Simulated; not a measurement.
# LaSe (rocksalt): a single-point run

Wanted: a converged single-point run for LaSe (rocksalt), and a check of what comes out. The structure is shown as the input types it.

Method: DFT PBE, scalar-relativistic, plane waves, PAW.

**1. The system as given**

The structure is cubic, space group Fm-3m (No. 225). The conventional cell has a = 6.048 Å, b = 6.048 Å, c = 6.048 Å, α = 90.00°, β = 90.00°, γ = 90.00°. La (site symmetry m-3m) has 6 Se at 3.02 Å as nearest neighbours. Se (site symmetry m-3m) is surrounded by 6 La at 3.02 Å.

Structure file:

```
La Se
1.0
     0.00000    3.02400    3.02400
     3.02400    0.00000    3.02400
     3.02400    3.02400    0.00000
La Se
1 1
Direct
  0.50000 0.50000 0.50000
  0.00000 0.00000 0.00000
```

**2. Input and run**

File input.yaml:

```yaml
crystal:
  lattice:
    - [0.0, 3.0240000793, 3.0240000793]
    - [3.0240000793, 0.0, 3.0240000793]
    - [3.0240000793, 3.0240000793, 0.0]
  atoms:
    - { symbol: La, position: [0.5, 0.5, 0.5] }
    - { symbol: Se, position: [0.0, 0.0, 0.0] }
basis:
  ecutwfc: 420
  ecutrho_ratio: 4
kpoints:
  mp_grid: { grid: [6, 6, 6] }
hamiltonian:
  xc: pbe
scf:
  occupations: { method: gaussian, width: 0.05 }
  mixing: { algorithm: anderson, beta: 0.001, ndim: 1 }
  max_iter: 100
output:
  forces: true
  stress: true
```

Command:

```
$ dft run input.yaml --threads 4 --pin off --max-ram 6144MiB --backend cpu --events-out ev --progress --plain --runs-dir out
```

**Question.** How will this run end, and is anything wrong with its input?

The program finished normally. Convergence says nothing about whether the input makes sense.

The suspect setting: scf.mixing.algorithm is anderson; scf.mixing.beta is 0.001; scf.mixing.ndim is 1. What could go wrong: mixing too weak. The residual crept for many cycles and then fell at once, which so weak a step can't do by itself: the program changed its mixing. Several mixing settings were changed at once, so this run can't tell how much each is to blame.

Run again and compare: delete scf.mixing.algorithm, scf.mixing.beta and scf.mixing.ndim (the default then holds).

Of two timed runs behind this (inputs of 2 atoms), the shorter needed 2.3 s of wall time and the longer 4.7 s, on 4 threads of Intel Xeon Platinum 8175M (Skylake/Cascade Lake). Of these: PBE single point, 4.7 s. The hosts were shared, and the program was a development build.
